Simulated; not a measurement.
The cell below belongs to a search over invented structures; it isn't taken from experiment.

Input and command of a plane-wave DFT calculation:

```yaml
crystal:
  lattice:
    - [-1.9124399063, 1.9124399063, 4.6517887037]
    - [1.9124399063, -1.9124399063, 4.6517887037]
    - [1.9124399063, 1.9124399063, -4.6517887037]
  atoms:
    - { symbol: Yb, position: [0.0, 0.0, 0.0] }
    - { symbol: Ni, position: [0.25, 0.75, 0.5] }
    - { symbol: Ni, position: [0.75, 0.25, 0.5] }
    - { symbol: P, position: [0.6222472073, 0.6222472073, 0.0] }
    - { symbol: P, position: [0.3777527927, 0.3777527927, 0.0] }
basis:
  ecutwfc: 420
kpoints:
  mp_grid: { grid: [12, 12, 12] }
hamiltonian:
  xc: pbe
scf:
  occupations: { method: gaussian, width: 0.1 }
output:
  forces: true
  stress: true
  eigenvalues: true
relax:
  adjacent_minimum: "off"
  f_tol: 0.01
  max_steps: 30
  cell: { stress_tol: 0.1, fix: [volume] }
```

```bash
dft run input.yaml --threads 1 --pin off --max-ram 2560MiB --backend cpu --events-out ev --progress --plain --runs-dir out
```

Processor: Intel(R) Xeon(R) 6975P-C (Granite Rapids), 1 thread, on a host shared with other jobs.

Problem. Estimate time, memory and problem size.

Solution. About 63 s, peak memory 0.72 GiB. It solves 42 bands at 163 k points (after reduction by symmetry) with about 1315 plane waves, in 29 SCF iterations over 4 ionic steps.
